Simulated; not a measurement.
Method: DFT PBE, scalar-relativistic, plane waves, PAW. Settings: cutoff 420 eV, Γ-centred meshes spaced at most about 0.3 Å⁻¹, and about 0.25 Å⁻¹ or finer for metals (2π included), Gaussian smearing. No spin polarisation.

All energies are static (0 K, no zero-point motion).

Question: Order these relaxed structures of Rb₃NaO₂ by energy, lowest first, with the energy over the lowest of them.
A. Space group Cmmm (No. 65), orthorhombic, a = 8.342 Å, b = 9.752 Å, c = 4.272 Å. Rb on a site of symmetry mmm is surrounded by 2 O at 2.67 Å, 8 Rb at 3.85 Å, 2 Na at 4.17 Å and 2 Rb at 4.27 Å; around Rb on a site of symmetry 2/m lie 4 O at 2.99 Å, 4 Na at 3.85 Å, 4 Rb at 3.85 Å and 4 Rb at 4.17–4.27 Å; Na is surrounded by 2 O at 2.21 Å, 8 Rb at 3.85 Å and 2 Rb at 4.17 Å; around O lie 1 Na at 2.21 Å, 1 Rb at 2.67 Å and 4 Rb at 2.99 Å.
B. Space group Pm (No. 6), monoclinic, a = 6.216 Å, b = 4.171 Å, c = 6.282 Å, β = 98.4°. Around Rb on its first site lie 3 O at 2.74–2.84 Å, 1 Na at 3.07 Å, 4 Rb at 3.77–3.79 Å and 6 Rb at 4.06–4.17 Å; around Rb on its second site lie 2 O at 2.74 Å, 1 O at 3.11 Å, 2 Na at 3.40 Å, 1 Rb at 3.52 Å, 1 O at 3.63 Å, 2 Rb at 3.79 Å, 6 Rb at 4.10–4.26 Å and 2 Na at 4.15 Å; Na has 3 O at 2.35–2.38 Å, 1 Rb at 3.07 Å, 4 Rb at 3.40–3.43 Å, 4 Rb at 4.15–4.17 Å and 2 Na at 4.17 Å; around O on its first site lie 2 Na at 2.38 Å, 2 Rb at 2.84 Å and 2 Rb at 3.08–3.11 Å; 2 more sites not described.

Answer: B (0 meV/atom), A (123 meV/atom). Counting O atoms around Na and Rb (those within 1.25 times the shortest such distance or 1.15 times the sum of covalent radii; a plus sign parts nearer from farther groups; a slash parts the counts of unlike sites): B has Rb 2+1/3, Na 3; A has Rb 2/4, Na 2. Both come from invented guesses.

A magnetic state wasn't ruled out in cells without spin, among them Cmmm. Cells relaxed within their symmetry can be saddle points. Some candidate types were left out of the draw beforehand, so a known form may be missing.
